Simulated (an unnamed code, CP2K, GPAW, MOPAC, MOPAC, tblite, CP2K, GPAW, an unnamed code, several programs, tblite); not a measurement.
# CdCl2 from cheap methods to r2SCAN

Aim: run CdCl2 through methods of unlike cost and see what each gets.

Method: no spin polarisation, static lattice; gaps from single points on the cell relaxed beforehand with r²SCAN+rVV10, in MOPAC, tblite, CP2K, GPAW, the unnamed code (versions at each run).

## (1) The structure to begin with

It takes space group R-3m (No. 166, trigonal). Conventional cell: a = 3.832 Å, b = 3.832 Å, c = 17.471 Å, α = 90.00°, β = 90.00°, γ = 120.00°. Cd (site symmetry -3m) is surrounded by 6 Cl at 2.64 Å. Cl (site symmetry 3m) is surrounded by 3 Cd at 2.64 Å.

As a file:

```xyz
3
Lattice="1.9161 1.1062 5.8236 -1.9161 1.1062 5.8236 0.0000 -2.2125 5.8236" Properties=species:S:1:pos:R:3 pbc="T T T"
Cd    0.0000    0.0000    0.0000
Cl    0.0000    0.0000    4.3877
Cl    0.0000    0.0000   13.0832
```

The structure type (CdCl2 (3R octahedral) bulk) is imposed and need not be the compound's stable one.

## (2) PM6 (semi-empirical, MOPAC 23.2.5)

The gap of PM6 and PM7 is a difference of Hartree-Fock-like orbital energies, with no screening; it often comes out too large, and it hangs on the parameters.

File run.mop:

```
PM6 1SCF GRADIENTS AUX(PRECISION=6) THREADS=1
crystal as a cluster of 3x3x1 conventional cells

Cd 0.000000 1 0.000000 1 0.000000 1
Cl 0.000000 1 0.000000 1 4.387711 1
Cl -0.000000 1 0.000000 1 13.083225 1
Cd -1.916078 1 3.318744 1 0.000000 1
Cl -1.916078 1 3.318744 1 4.387711 1
Cl -1.916078 1 3.318744 1 13.083225 1
Cd -3.832156 1 6.637489 1 0.000000 1
Cl -3.832156 1 6.637489 1 4.387711 1
Cl -3.832156 1 6.637489 1 13.083225 1
Cd 3.832156 1 0.000000 1 0.000000 1
Cl 3.832156 1 0.000000 1 4.387711 1
Cl 3.832156 1 0.000000 1 13.083225 1
Cd 1.916078 1 3.318744 1 0.000000 1
Cl 1.916078 1 3.318744 1 4.387711 1
Cl 1.916078 1 3.318744 1 13.083225 1
Cd 1.916078 1 1.106248 1 5.823645 1
Cl 1.916078 1 1.106248 1 10.211357 1
Cl 1.916078 1 1.106248 1 1.435934 1
Cd 0.000000 1 6.637489 1 0.000000 1
Cl 0.000000 1 6.637489 1 4.387711 1
Cl 0.000000 1 6.637489 1 13.083225 1
Cd 0.000000 1 4.424992 1 5.823645 1
Cl 0.000000 1 4.424992 1 10.211357 1
Cl 0.000000 1 4.424992 1 1.435934 1
Cd 0.000000 1 2.212496 1 11.647291 1
Cl 0.000000 1 2.212496 1 16.035002 1
Cl 0.000000 1 2.212496 1 7.259579 1
Cd -1.916078 1 7.743737 1 5.823645 1
Cl -1.916078 1 7.743737 1 10.211357 1
Cl -1.916078 1 7.743737 1 1.435934 1
Cd -1.916078 1 5.531240 1 11.647291 1
Cl -1.916078 1 5.531240 1 16.035002 1
Cl -1.916078 1 5.531240 1 7.259579 1
Cd -3.832156 1 8.849985 1 11.647291 1
Cl -3.832156 1 8.849985 1 16.035002 1
Cl -3.832156 1 8.849985 1 7.259579 1
Cd 7.664312 1 0.000000 1 0.000000 1
Cl 7.664312 1 0.000000 1 4.387711 1
Cl 7.664312 1 0.000000 1 13.083225 1
Cd 5.748234 1 3.318744 1 0.000000 1
Cl 5.748234 1 3.318744 1 4.387711 1
Cl 5.748234 1 3.318744 1 13.083225 1
Cd 5.748234 1 1.106248 1 5.823645 1
Cl 5.748234 1 1.106248 1 10.211357 1
Cl 5.748234 1 1.106248 1 1.435934 1
Cd 3.832156 1 6.637489 1 0.000000 1
Cl 3.832156 1 6.637489 1 4.387711 1
Cl 3.832156 1 6.637489 1 13.083225 1
Cd 3.832156 1 4.424992 1 5.823645 1
Cl 3.832156 1 4.424992 1 10.211357 1
Cl 3.832156 1 4.424992 1 1.435934 1
Cd 3.832156 1 2.212496 1 11.647291 1
Cl 3.832156 1 2.212496 1 16.035002 1
Cl 3.832156 1 2.212496 1 7.259579 1
Cd 1.916078 1 7.743737 1 5.823645 1
Cl 1.916078 1 7.743737 1 10.211357 1
Cl 1.916078 1 7.743737 1 1.435934 1
Cd 1.916078 1 5.531240 1 11.647291 1
Cl 1.916078 1 5.531240 1 16.035002 1
Cl 1.916078 1 5.531240 1 7.259579 1
Cd 0.000000 1 8.849985 1 11.647291 1
Cl 0.000000 1 8.849985 1 16.035002 1
Cl 0.000000 1 8.849985 1 7.259579 1
Cd 9.580390 1 1.106248 1 5.823645 1
Cl 9.580390 1 1.106248 1 10.211357 1
Cl 9.580390 1 1.106248 1 1.435934 1
Cd 7.664312 1 4.424992 1 5.823645 1
Cl 7.664312 1 4.424992 1 10.211357 1
Cl 7.664312 1 4.424992 1 1.435934 1
Cd 7.664312 1 2.212496 1 11.647291 1
Cl 7.664312 1 2.212496 1 16.035002 1
Cl 7.664312 1 2.212496 1 7.259579 1
Cd 5.748234 1 7.743737 1 5.823645 1
Cl 5.748234 1 7.743737 1 10.211357 1
Cl 5.748234 1 7.743737 1 1.435934 1
Cd 5.748234 1 5.531240 1 11.647291 1
Cl 5.748234 1 5.531240 1 16.035002 1
Cl 5.748234 1 5.531240 1 7.259579 1
Cd 3.832156 1 8.849985 1 11.647291 1
Cl 3.832156 1 8.849985 1 16.035002 1
Cl 3.832156 1 8.849985 1 7.259579 1
Tv 11.496467 1 0.000000 1 0.000000 1
Tv -5.748234 1 9.956233 1 0.000000 1
Tv 0.000000 1 0.000000 1 17.470936 1
```

Command:

```sh
$ mopac run.mop
```

Output, shortened:

```text
[...]
           Empirical Formula: Cd27 Cl54  =    81 atoms
[...]
     SCF FIELD WAS ACHIEVED
[...]
                                                       MOPAC v23.2.5 Linux
          FINAL HEAT OF FORMATION =      -2990.04336 KCAL/MOL =  -12510.34140 KJ/MOL
          H.o.F. per unit cell    =       -110.74235 KCAL, for 27 unit cells, unit cell = Cd1 Cl2
          GRADIENT NORM           =        232.62227          =       25.84692 PER ATOM
          IONIZATION POTENTIAL    =          9.050928 EV
          HOMO LUMO ENERGIES (EV) =         -9.051 -5.670
          NO. OF FILLED LEVELS    =        216
          MOLECULAR WEIGHT        =       4949.5320         POINT GROUP:  C1
          VOLUME OF UNIT CELL     =       1999.750 CUBIC ANGSTROMS
          DENSITY                 =          4.110 GRAMS/CC
                              A   =         11.496 ANGSTROMS
                              B   =         11.496 ANGSTROMS
                              C   =         17.471 ANGSTROMS
[...]
                             CARTESIAN COORDINATES
   1   Cd        0.000000000     0.000000000     0.000000000
   2   Cl        0.000000000     0.000000000     4.387711000
   3   Cl       -0.000000000     0.000000000    13.083225000
   4   Cd       -1.916078000     3.318744000     0.000000000
   5   Cl       -1.916078000     3.318744000     4.387711000
   6   Cl       -1.916078000     3.318744000    13.083225000
   7   Cd       -3.832156000     6.637489000     0.000000000
   8   Cl       -3.832156000     6.637489000     4.387711000
   9   Cl       -3.832156000     6.637489000    13.083225000
  10   Cd        3.832156000     0.000000000     0.000000000
  11   Cl        3.832156000     0.000000000     4.387711000
  12   Cl        3.832156000     0.000000000    13.083225000
  13   Cd        1.916078000     3.318744000     0.000000000
[...]
              NET ATOMIC CHARGES AND DIPOLE CONTRIBUTIONS
  ATOM NO.   TYPE          CHARGE      No. of ELECS.   s-Pop       p-Pop       d-Pop
    1         Cd           0.876236        1.1238     0.70492     0.41884
    2         Cl          -0.438092        7.4381     1.98898     5.44761     0.00150
    3         Cl          -0.438019        7.4380     1.98898     5.44753     0.00150
    4         Cd           0.876182        1.1238     0.70496     0.41886
    5         Cl          -0.438021        7.4380     1.98898     5.44754     0.00150
    6         Cl          -0.438094        7.4381     1.98898     5.44761     0.00150
    7         Cd           0.876117        1.1239     0.70500     0.41888
    8         Cl          -0.438092        7.4381     1.98898     5.44761     0.00150
    9         Cl          -0.438074        7.4381     1.98898     5.44759     0.00150
   10         Cd           0.876172        1.1238     0.70496     0.41886
   11         Cl          -0.438114        7.4381     1.98898     5.44763     0.00150
   12         Cl          -0.438016        7.4380     1.98898     5.44753     0.00150
[...]
 * JOB ENDED NORMALLY *
[...]
```

Hardware: 1 thread of Arm Neoverse V1, shared host.

Gap 3.38 eV. The 81 atoms of the cluster fold only a few k-points onto the zone centre, so gap and energy may not be converged in the cluster's size.

## (3) GFN2-xTB (tight binding, tblite 0.8.0)

File run.py:

```python
import json
from ase import Atoms
from ase.build import make_supercell
from ase.units import Bohr, GPa, Hartree
from tblite.interface import Calculator

atoms = Atoms(['Cd', 'Cl', 'Cl'],
              cell=[[1.916078, 1.106248, 5.823645], [-1.916078, 1.106248, 5.823645], [0.0, -2.212496, 5.823645]],
              scaled_positions=[[-0.0, -0.0, -0.0], [0.251143, 0.251143, 0.251143], [0.748857, 0.748857, 0.748857]],
              pbc=True)
cluster = make_supercell(atoms, [[3, -3, 0], [0, 3, -3], [1, 1, 1]])
calc = Calculator('GFN2-xTB', cluster.numbers, cluster.positions / Bohr, lattice=cluster.cell[:] / Bohr, periodic=cluster.pbc)
calc.set('temperature', 0.02 / Hartree)
calc.set('max-iter', 150)
res = calc.singlepoint()
levels = res.get('orbital-energies') * Hartree
nv = round(res.get('orbital-occupations').sum() / 2)
cells = len(cluster) // len(atoms)
out = {'energy_per_cell': res.get('energy') * Hartree / cells, 'homo': levels[nv - 1], 'lumo': levels[nv],
       'stress': (-res.get('virial') * Hartree / cluster.get_volume() / GPa).tolist(), 'charges': res.get('charges')[:len(atoms)].tolist(), 'electrons': 2 * nv / cells}
json.dump(out, open('results.json', 'w'))
for key, value in out.items():
    print(key, value)
```

Command:

```sh
$ python run.py
```

Output:

```text
------------------------------------------------------------
  cycle        total energy    energy error   density error
------------------------------------------------------------
      1     -258.9391473671  -2.5907446E+02   6.5854022E-01
      2     -266.2055113560  -7.2663640E+00   5.5526830E-01
      3     -266.4042653981  -1.9875404E-01   3.5164680E-01
      4     -262.6079638460   3.7963016E+00   3.6355446E-01
      5     -266.8977373468  -4.2897735E+00   3.5412199E-02
      6     -266.9520777210  -5.4340374E-02   3.5910157E-03
      7     -266.9519022628   1.7545815E-04   2.1132304E-03
      8     -266.9519769423  -7.4679492E-05   2.7660789E-03
      9     -266.9521341992  -1.5725687E-04   1.1175041E-03
     10     -266.9521498961  -1.5696899E-05   7.2672338E-04
     11     -266.9521599391  -1.0043037E-05   4.5265028E-04
     12     -266.9521658188  -5.8797065E-06   8.2310965E-05
     13     -266.9521660154  -1.9659831E-07   6.5652514E-06
------------------------------------------------------------

energy_per_cell -269.04216442541093
homo -12.723484780168047
lumo -8.379810352712381
stress [[0.5445592010140377, -5.827069237627485e-05, 2.0064810259471886e-07], [-5.827069237636191e-05, 0.5444951516000336, -5.244011823978141e-07], [2.0064810255664717e-07, -5.244011823799931e-07, -6.207517648589141]]
charges [0.4135837639728437, -0.2067914437837369, -0.20679116997334762]
electrons 16.0
```

Gap 4.34 eV; pressure -1.7 GPa. The 81 atoms of the cluster fold only a few k-points onto the zone centre, so gap and energy may not be converged in the cluster's size.

Further single points at scaled volumes (the reference cell, shape and fractional coordinates held; logs not shown):

| volume (Å³/atom) | energy (meV/atom, from the lowest) |
| --- | --- |
| 21.73 | 13.7 |
| 23.21 | 0.0 |
| 24.69 | 7.2 |
| 26.17 | 29.9 |
| 27.65 | 64.9 |

A third-order Birch-Murnaghan fit gives V₀ = 23.38 Å³ an atom and B₀ = 34 GPa, with shape and fractional coordinates held. In a layered crystal such scaling stretches the stiff bonds within the layers too, so it hides the weak binding between them.

## (4) PBE/single-zeta (small basis, GPAW 26.7.0)

A small atomic basis brings errors of its own in gap and pressure, and the grid adds noise to the pressure.

File run.py:

```python
import json
from ase import Atoms
from gpaw import GPAW, PW, FermiDirac

atoms = Atoms(['Cd', 'Cl', 'Cl'],
              cell=[[1.916078, 1.106248, 5.823645], [-1.916078, 1.106248, 5.823645], [0.0, -2.212496, 5.823645]],
              scaled_positions=[[-0.0, -0.0, -0.0], [0.251143, 0.251143, 0.251143], [0.748857, 0.748857, 0.748857]],
              pbc=True)
calc = GPAW(mode='lcao', basis='sz(dzp)', h=0.2, xc='PBE', kpts={'size': (6, 6, 6), 'gamma': True},
            occupations=FermiDirac(0.02), maxiter=100, legacy_gpaw=True, txt='gpaw.txt')
atoms.calc = calc
res = {'energy': atoms.get_potential_energy(force_consistent=True)}
res['electrons'] = calc.get_number_of_electrons()
res['k'] = calc.get_ibz_k_points().tolist()
res['levels'] = [calc.get_eigenvalues(kpt=i).tolist() for i in range(len(res['k']))]
points = [[0.0, 0.0, 0.0], [0.5, 0.5, 0.5], [0.809277, 0.190723, 0.5], [0.5, -0.190723, 0.190723], [0.5, 0.0, 0.0], [0.345361, -0.345361, 0.0], [0.654639, 0.0, 0.345361], [0.5, 0.0, 0.5], [0.0, 0.5, 0.5]]
bands = calc.fixed_density(kpts=points, symmetry='off', txt='bands.txt')
res['points'] = [bands.get_eigenvalues(kpt=i).tolist() for i in range(len(points))]
json.dump(res, open('results.json', 'w'))
print('free energy (eV):', round(res['energy'], 5))
```

Command:

```sh
$ python run.py
```

Output, shortened:

```text
[...]
    cutoffs:
[...]
  Total Charge: 0.000000
[...]
Number of atoms: 3
[...]
Number of bands in calculation: 17
Number of valence electrons: 26
[...]
iter:   1    -3.303740        c
[...]
iter:   8    -2.783625c       c -5.04c
Converged after 8 iterations.
Dipole moment: (0.000000, 0.000003, -2.375997) |e|*Ang
Energy contributions relative to reference atoms: (reference = -177283.017128)
Kinetic:        +59.863345
Potential:      -54.823396
External:        +0.000000
XC:             -13.265724
Entropy (-ST):   -0.000000
Local:           +5.442150
SIC:             +0.000000
--------------------------
Free energy:     -2.783625
Extrapolated:    -2.783625
[...]
 Kpt  Band  Eigenvalues  Occupancy
  0    11      1.52489    2.00000
  0    12      1.52534    2.00000
  0    13      5.11055    0.00000
  0    14      8.67416    0.00000
  1    11      1.47078    2.00000
  1    12      1.52518    2.00000
  1    13      5.87776    0.00000
  1    14      9.54015    0.00000
Fermi level: 3.66391
Gap: 3.418 eV
Transition (v -> c):
  (s=0, k=64, n=12, [0.50, 0.50, 0.00]) -> (s=0, k=0, n=13, [0.00, 0.00, 0.00])
Direct/indirect transitions are different
Direct gap: 3.585 eV
Transition at: (s=0, k=0, n=12, [0.00, 0.00, 0.00])
free energy (eV): -2.78362
```

Run time: 14 s. Hardware: 1 thread of Arm Neoverse V1, shared host; peak memory 0.14 GiB.

Gap 3.42 eV.

## (5) PBE/SZV (small basis, CP2K 2026.2)

File run.inp:

```
&GLOBAL
 PROJECT run
 RUN_TYPE ENERGY_FORCE
 PRINT_LEVEL LOW
&END GLOBAL
&FORCE_EVAL
 METHOD QS
 STRESS_TENSOR ANALYTICAL
 &DFT
  BASIS_SET_FILE_NAME BASIS_MOLOPT
  POTENTIAL_FILE_NAME GTH_POTENTIALS
  &QS
   EXTRAPOLATION USE_GUESS
  &END QS
  &MGRID
   CUTOFF 350
   REL_CUTOFF 50
  &END MGRID
  &XC
   &XC_FUNCTIONAL PBE
   &END XC_FUNCTIONAL
  &END XC
  &KPOINTS
   SCHEME MONKHORST-PACK 5 5 5
   SYMMETRY F
   FULL_GRID F
  &END KPOINTS
  &SCF
   ADDED_MOS 9
   EPS_SCF 1e-6
   MAX_SCF 80
   &DIAGONALIZATION
   &END DIAGONALIZATION
   &MIXING
    METHOD BROYDEN_MIXING
    ALPHA 0.3
   &END MIXING
   &SMEAR
    METHOD FERMI_DIRAC
    ELECTRONIC_TEMPERATURE [K] 232
   &END SMEAR
   &PRINT
    &ITERATION_INFO
    &END ITERATION_INFO
   &END PRINT
  &END SCF
  &PRINT
   &BAND_STRUCTURE
    FILE_NAME bands.bs
    ADDED_MOS 6
    &KPOINT_SET
     UNITS B_VECTOR
     SPECIAL_POINT 0.00000000 0.00000000 0.00000000
     NPOINTS 0
    &END KPOINT_SET
    &KPOINT_SET
     UNITS B_VECTOR
     SPECIAL_POINT 0.50000000 0.50000000 0.50000000
     NPOINTS 0
    &END KPOINT_SET
    &KPOINT_SET
     UNITS B_VECTOR
     SPECIAL_POINT 0.80927730 0.19072270 0.50000000
     NPOINTS 0
    &END KPOINT_SET
    &KPOINT_SET
     UNITS B_VECTOR
     SPECIAL_POINT 0.50000000 -0.19072270 0.19072270
     NPOINTS 0
    &END KPOINT_SET
    &KPOINT_SET
     UNITS B_VECTOR
     SPECIAL_POINT 0.50000000 0.00000000 0.00000000
     NPOINTS 0
    &END KPOINT_SET
    &KPOINT_SET
     UNITS B_VECTOR
     SPECIAL_POINT 0.34536135 -0.34536135 0.00000000
     NPOINTS 0
    &END KPOINT_SET
    &KPOINT_SET
     UNITS B_VECTOR
     SPECIAL_POINT 0.65463865 0.00000000 0.34536135
     NPOINTS 0
    &END KPOINT_SET
    &KPOINT_SET
     UNITS B_VECTOR
     SPECIAL_POINT 0.50000000 0.00000000 0.50000000
     NPOINTS 0
    &END KPOINT_SET
    &KPOINT_SET
     UNITS B_VECTOR
     SPECIAL_POINT 0.00000000 0.50000000 0.50000000
     NPOINTS 0
    &END KPOINT_SET
    &KPOINT_SET
     UNITS B_VECTOR
     SPECIAL_POINT 0.25000000 0.00000000 0.00000000
     NPOINTS 0
    &END KPOINT_SET
    &KPOINT_SET
     UNITS B_VECTOR
     SPECIAL_POINT 0.00000000 0.25000000 0.00000000
     NPOINTS 0
    &END KPOINT_SET
    &KPOINT_SET
     UNITS B_VECTOR
     SPECIAL_POINT 0.00000000 0.00000000 0.25000000
     NPOINTS 0
    &END KPOINT_SET
    &KPOINT_SET
     UNITS B_VECTOR
     SPECIAL_POINT 0.25000000 0.25000000 0.00000000
     NPOINTS 0
    &END KPOINT_SET
    &KPOINT_SET
     UNITS B_VECTOR
     SPECIAL_POINT 0.25000000 0.00000000 0.25000000
     NPOINTS 0
    &END KPOINT_SET
    &KPOINT_SET
     UNITS B_VECTOR
     SPECIAL_POINT 0.00000000 0.25000000 0.25000000
     NPOINTS 0
    &END KPOINT_SET
    &KPOINT_SET
     UNITS B_VECTOR
     SPECIAL_POINT 0.25000000 0.25000000 0.25000000
     NPOINTS 0
    &END KPOINT_SET
   &END BAND_STRUCTURE
  &END PRINT
 &END DFT
 &SUBSYS
  &CELL
   A 6.22976607 0.00000000 0.00000000
   B 5.05111682 3.64639605 0.00000000
   C 5.05111682 1.63270664 3.26044065
  &END CELL
  &COORD
   SCALED
   Cd -0.00000000 -0.00000000 -0.00000000
   Cl 0.25114346 0.25114346 0.25114346
   Cl 0.74885654 0.74885654 0.74885654
  &END COORD
  &KIND Cd
   BASIS_SET SZV-MOLOPT-SR-GTH
   POTENTIAL GTH-PBE
  &END KIND
  &KIND Cl
   BASIS_SET SZV-MOLOPT-SR-GTH
   POTENTIAL GTH-PBE
  &END KIND
 &END SUBSYS
 &PRINT
  &STRESS_TENSOR
  &END STRESS_TENSOR
  &FORCES
  &END FORCES
 &END PRINT
&END FORCE_EVAL
```

Command:

```sh
$ cp2k.psmp -i run.inp
```

Output, shortened:

```text
[...]
 CP2K| version string:                                       CP2K version 2026.2
[...]
                             - Atoms:                                          3
[...]
                             - Spherical basis functions:                     17
[...]
 Number of electrons:                                                         26
[...]
     1 NoMix/Diag. 0.30E+00     1.69701973       -76.1381566655 -7.61E+01
[...]
    10 Broy./Diag. 0.30E+00     0.00000045       -76.0747067388 -3.72E-07
  *** SCF run converged in    10 steps ***
[...]
  Overlap energy of the core charge distribution:               0.00000000003749
  Self energy of the core charge distribution:               -141.28508107734723
  Core Hamiltonian energy:                                     40.30868641461639
  Hartree energy:                                              37.49442542452251
  Exchange-correlation energy:                                -12.59273750063435
  Electronic entropic energy:                                  -0.00000000000000
  Fermi energy:                                                 0.12617762863875
  Total energy:                                               -76.07470673880519
  Total energy (extrapolated to T->0):                        -76.07470673880519
[...]
 ENERGY| Total FORCE_EVAL ( QS ) energy [hartree]            -76.074724646912159
 FORCES| Atomic forces [hartree/bohr]
 FORCES|   Atom     x               y               z               |f|
 FORCES|      1  1.22950218E-08 -4.20654102E-10 -1.80887047E-08   2.18756885E-08
 FORCES|      2 -1.26729366E-02 -4.09626998E-03 -2.53002679E-03   1.35566879E-02
 FORCES|      3  1.26729243E-02  4.09627040E-03  2.53004485E-03   1.35566799E-02
 FORCES| Sum     2.03224590E-12  8.48973669E-14 -2.29501288E-11
 FORCES| Total atomic force                                       2.30400877E-11
 STRESS| Analytical stress tensor [bar]
 STRESS|                        x                   y                   z
 STRESS|      x        6.44633139206E+04  -8.41522019944E+03  -5.19757714500E+03
 STRESS|      y       -8.41522019944E+03   8.77759870848E+04  -1.67991357440E+03
 STRESS|      z       -5.19757714500E+03  -1.67991357440E+03   8.94618301944E+04
 STRESS| 1/3 Trace                                             8.05670437333E+04
 STRESS| Determinant                                           4.97169196566E+14
[...]
```

Gap 3.40 eV; pressure 8.1 GPa.

Further single points at scaled volumes (the reference cell, shape and fractional coordinates held; logs not shown):

| volume (Å³/atom) | energy (meV/atom, from the lowest) |
| --- | --- |
| 21.73 | 335.2 |
| 23.21 | 176.1 |
| 24.69 | 77.3 |
| 26.17 | 22.6 |
| 27.65 | 0.0 |

The lowest point lies at the end of the range, so no fit is made.

(Continued in part 2 of 2.)
